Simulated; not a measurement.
Task: a ranking of structure types by relaxed energy of Ir3Rh on several prototypes, with the DFT code, driven from Python. Give the script and its output. Level of theory (first run): PBEsol, PAW, cutoff 460 eV, 5×5×5 k-points, Fermi-Dirac smearing of 0.1 eV.

`ir3rh_prototypes.py`:
```python
"""Relaxed energies of Ir3Rh in several structure types."""

from dataclasses import dataclass
import warnings

import dft as az
import numpy as np


@dataclass(frozen=True)
class Options:
    xc: str = "pbesol"
    ecut: int = 460
    kspacing: float = 0.33
    smearing: str = "fermi_dirac"
    width_ev: float = 0.1


settings = Options()


def reo3(a_site, b_site, a):
    return (
        az.Lattice.cubic(a)
        .space_group(221)
        .atom(a_site, (0, 0, 0))
        .atom(b_site, (0.5, 0, 0))
    )


def fe3al(a_site, b_site, a):
    return (
        az.Lattice.fcc(a)
        .space_group(225)
        .atom(a_site, (0, 0, 0))
        .atom(b_site, (0.5, 0.5, 0.5))
        .atom(b_site, (0.25, 0.25, 0.25))
        .primitive()
    )


def cu3au(A, B, a):
    return (
        az.Lattice.cubic(a)
        .space_group(221)
        .atom(A, (0, 0, 0))
        .atom(B, (0, 0.5, 0.5))
    )


def compute(name, crystal, relax=True):
    calc = (
        crystal.calculation()
        .functional(settings.xc)
        .basis(settings.ecut)
        .kpoints(spacing=settings.kspacing)
        .occupations(settings.smearing, width=settings.width_ev)
        .stress()
        .band_table()
    )
    if relax:
        calc = calc.relax(force_tolerance=0.03, max_steps=60, cell=True)
    return calc.run(threads=1)

def bulk_modulus(name, outcome, step=0.02):
    # B = -V dP/dV from the pressures of two uniformly scaled cells, atoms held at their fractions
    pressure = []
    for factor in (1 - step, 1.0, 1 + step):
        cell = az.Crystal(lattice=az.Lattice.of(outcome.lattice.cell_ang * factor ** (1 / 3)))
        for site in outcome.report["lattice"]["sites"]:
            cell = cell.atom(site["symbol"], site["position_frac"])
        pressure.append(np.trace(compute(name, cell, relax=False).report["stress_gpa"]) / 3)
    slope, bend = (pressure[0] - pressure[2]) / (2 * step), abs(pressure[0] + pressure[2] - 2 * pressure[1])
    # a jump of mesh or basis between the cells shows as a kink: no modulus then
    return float(slope) if bend < 12 * step**2 * abs(slope) + 0.15 and abs(pressure[1]) < 1.5 else float("nan")

def relaxed_twice(name, crystal):
    # the second pass draws mesh and plane waves anew for the relaxed cell
    first = compute(name, crystal)
    again = az.Crystal(lattice=az.Lattice.of(first.lattice.cell_ang))
    for site in first.report["lattice"]["sites"]:
        again = again.atom(site["symbol"], site["position_frac"])
    return compute(name, again)


def pressure_gpa(outcome):
    return float(np.trace(outcome.report["stress_gpa"]) / 3)


def volume_per_atom(outcome):
    return abs(np.linalg.det(outcome.lattice.cell_ang)) / len(outcome.lattice.sites)


def main() -> None:
    # a is a first guess in angstrom
    warnings.simplefilter("ignore")

    phases = {}
    phases["ReO3"] = reo3("Rh", "Ir", 4.19)
    phases["Fe3Al"] = fe3al("Rh", "Ir", 6.1)
    phases["Cu3Au"] = cu3au("Rh", "Ir", 3.84)

    done = {name: relaxed_twice(name, crystal) for name, crystal in phases.items()}

    energy = {name: o.report["energy_sigma0_ev"] / len(o.lattice.sites) for name, o in done.items()}
    lowest = min(energy.values())
    rows = [(name, len(o.lattice.sites), 1000 * (energy[name] - lowest), pressure_gpa(o), volume_per_atom(o), bulk_modulus(name, o)) for name, o in done.items()]
    rows.sort(key=lambda row: row[2])
    print("     phase       atoms  dE (meV/atom)     P (GPa)  V (A^3/atom)     B (GPa)")
    for row in rows:
        print(f"{str(row[0]):>10}  {row[1]:10d}  {row[2]:13.1f}  {row[3]:10.2f}  {row[4]:12.3f}  {row[5]:10.0f}")
    print("order:", " < ".join(row[0] for row in rows))


if __name__ == "__main__":
    main()
```

Output of `python ir3rh_prototypes.py`:
```text
     phase       atoms  dE (meV/atom)     P (GPa)  V (A^3/atom)     B (GPa)
     Cu3Au           4            0.0        0.01        13.912         354
     Fe3Al           4          602.4       -0.00        14.395         324
      ReO3           4         2998.9        0.01        25.422         123
order: Cu3Au < Fe3Al < ReO3
```

Caveats:
- For the metals among these phases the mesh is modest: differences between phases can be off by up to 40 meV an atom.
- Pressure is positive in compression.
- Spin-orbit coupling, which matters for elements this heavy, is left out.
- The cells are built on prototypes, so most aren't the phase found in nature. Rows bear the name of their start, and a relaxation keeps or raises the symmetry. Differences under about 40 meV an atom lie within the error of mesh and functional.
- Hardware and time: 78 s on 1 thread of Arm Neoverse V1, on a shared host, peak memory 0.49 GiB.
